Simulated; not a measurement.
What strain does to SrTe (rocksalt)

Rocksalt SrTe, relaxed with r2SCAN in a plane-wave code. It is cubic, Fm-3m (No. 225); conventional cell a = 6.706 Å, 37.69 Å³ an atom. Around Sr lie 6 Te at 3.35 Å; around Te lie 6 Sr at 3.35 Å.

The axes x, y and z are those of this cell:
```
Sr Te
1.0
     0.00000    3.35276    3.35276
     3.35276    0.00000    3.35276
     3.35276    3.35276    0.00000
Sr Te
1 1
Direct
  0.00000 0.00000 0.00000
  0.50000 0.50000 0.50000
```

Unstrained: PBE gives an indirect gap of 1.769 eV, from Γ to X; the least direct gap is 2.491 eV at X. The r2SCAN gap is indirect, 2.170 eV (Γ to X), below the direct gap of 2.908 eV at X. HSE06 gives an indirect gap of 2.492 eV, from Γ to X; the least direct gap is 3.295 eV at X. Meshes: PBE 6×6×6, r2SCAN 6×6×6, HSE06 4×4×4. Strains are changes of length per length. After each strain the atoms were relaxed again with r2SCAN within the symmetry that the strain leaves, so tilts or polar shifts that break it weren't tested; points keep the names that they have in the unstrained zone. No spin polarisation and no zero-point or thermal motion.

Changes of the least gap in eV (an overlap counts as a negative gap):
```tsv
strain	volume change (%)	space group	PBE	r2SCAN	HSE06	G0W0@PBE (mesh)	energy rise, r2SCAN (meV/atom)
epitaxial +3.0 % in the xy plane, free normal strain -0.84 %	+5.2	I4/mmm	+0.095	+0.089	+0.106	+0.11	16.9
epitaxial +2.5 % in the plane normal to [111], free normal strain -2.04 %	+2.9	R-3m	-0.073	-0.079	-0.079	-0.07	8.4
epitaxial +2.0 % in the xy plane, free normal strain -0.55 %	+3.5	I4/mmm	+0.064	+0.060	+0.071	+0.08	7.8
uniaxial -0.5 % along z	-0.5	I4/mmm	-0.016	-0.017	-0.016	-0.02	0.3
uniaxial -5.0 % along [111]	-5.0	R-3m	-0.298	-0.305	-0.317	-0.34	17.4
```
Unstrained, G0W0@PBE with 314 empty bands, a screening cutoff of 150 eV and a 4×4×4 mesh gives 2.90 eV on its mesh; the band count follows the volume. G0W0 values are finite-basis, finite-mesh values.

Epitaxial +3.0 % in the xy plane, free normal strain -0.84 %. HSE06: the gap goes from 2.492 to 2.598 eV (+0.106 eV); with r2SCAN the top three valence levels at Γ, degenerate before, become 1+2 from the top over 22 meV. Stress change with r2SCAN, compression positive: xx -2.23, yy -2.23, zz +0.04 GPa.

Epitaxial +2.5 % in the plane normal to [111], free normal strain -2.04 %. HSE06: the gap goes from 2.492 to 2.413 eV (-0.079 eV); with r2SCAN the top three valence levels at Γ, degenerate before, become 1+2 from the top over 206 meV. Stress change with r2SCAN, compression positive: xx -0.97, yy -0.97, zz -0.97, xy +0.46, xz +0.46, yz +0.46 GPa.

Epitaxial +2.0 % in the xy plane, free normal strain -0.55 %. HSE06: the gap goes from 2.492 to 2.563 eV (+0.071 eV); with r2SCAN the top three valence levels at Γ, degenerate before, become 1+2 from the top over 18 meV. Stress change with r2SCAN, compression positive: xx -1.59, yy -1.59, zz +0.01 GPa.

Uniaxial -0.5 % along z, other directions held. HSE06: the gap goes from 2.492 to 2.476 eV (-0.016 eV). Stress change with r2SCAN, compression positive: xx +0.06, yy +0.06, zz +0.43 GPa.

Uniaxial -5.0 % along [111], other directions held. HSE06: the gap goes from 2.492 to 2.175 eV (-0.317 eV); with r2SCAN the top three valence levels at Γ, degenerate before, become 1+2 from the top over 244 meV. Stress change with r2SCAN, compression positive: xx +1.96, yy +1.96, zz +1.96, xy +0.51, xz +0.51, yz +0.51 GPa.

Spin-orbit coupling is left out, which matters wherever the heavy atoms make up the band edges.

The meshes of the hybrids are coarse, so their gaps aren't converged to the digits shown.

The splittings at Γ are without spin-orbit coupling, which regroups them where it is of like size or larger.

Run times: 24 timed runs behind this (inputs of 2 atoms) needed 3.1 s to 6.5 min of wall time each (median 43 s), on 2 threads (processor not recorded). For example: PBE single point (6 runs), 3.1 to 7.2 s each; r2SCAN single point (6 runs), 7.3 to 14 s each; HSE06 single point (6 runs), 72 s to 2.6 min each. Each time covers all that its run computed. The program was a development build.
